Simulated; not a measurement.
## Te₂Pd₃: start and end of a relaxation

The guess for Te₂Pd₃ was made by a generator: random cell by space group and Wyckoff sites (P6mm, No. 183). Lengths were set from tabulated atomic sizes, so they are only a guess.

POSCAR.start

```
Te Pd
1.0
     4.37342    0.00000    0.00000
    -2.18671    3.78750    0.00000
     0.00000    0.00000    7.66902
Te Pd
2 3
Direct
  0.33333 0.66667 0.90687
  0.66667 0.33333 0.90687
  0.00000 0.00000 0.03871
  0.33333 0.66667 0.43684
  0.66667 0.33333 0.43684
```

Theory: DFT PBE, scalar-relativistic, plane waves, PAW. Cutoff 420 eV, Gaussian smearing, Γ-centred meshes. Cell and atoms relax first on a coarse mesh and then on a finer one. In between, the cell is made exact in the group found at 0.06 Å. In metals the finer mesh still leaves noise of several meV/atom or more. The steps can't lower the symmetry of their start. No spin polarisation in the relaxation; trial moments died out in a coarse test.

POSCAR.end

```
Te Pd
1.0
     5.03300    0.00000    0.00000
    -2.51650    4.35871    0.00000
     0.00000    0.00000    5.26120
Te Pd
2 3
Direct
  0.33333 0.66667 0.50000
  0.66667 0.33333 0.50000
  0.00000 0.00000 0.00000
  0.33333 0.66667 0.00000
  0.66667 0.33333 0.00000
```

The symmetry goes from P6mm (No. 183) to P6/mmm (No. 191). The volume per atom shrinks by 9.1 %, from 25.4 to 23.1 Å³. The shortest distance goes from 2.52 Å (Pd–Pd and Te–Te) to 2.63 Å (Te–Pd). The energy falls by about 1.1 eV/atom (the start's value is from the coarse mesh). The end is written in a standard setting, so origin, axes and order of atoms can differ from the start's.

```
Volume per atom                            : 23.08 Å³
Density                                    : 8.26 g/cm³
Formation energy                           : +0.26 eV/atom
Gap on the 12×12×8 mesh of the 5-atom cell : 0 eV (a metal)
```

Energies over the elements count from the elements' standard structures at the same level, with no fitted energy shifts. It can't be a ground state, since the elements alone are lower.

The last run used Gaussian smearing of 0.10 eV. Spin–orbit coupling, which can matter for Te, is left out. The reference form of Te is held partly by dispersion forces, which this level lacks. Symmetry constrained the relaxation, so the result can be a saddle point. In all, the 4 runs took 6.4 min on 1 thread of Intel(R) Xeon(R) Processor @ 2.70GHz (shared host). Another cell of Te2Pd3 relaxed alike, in I4/mmm, lies 245 meV/atom lower, so this cell isn't the stable form at this level.
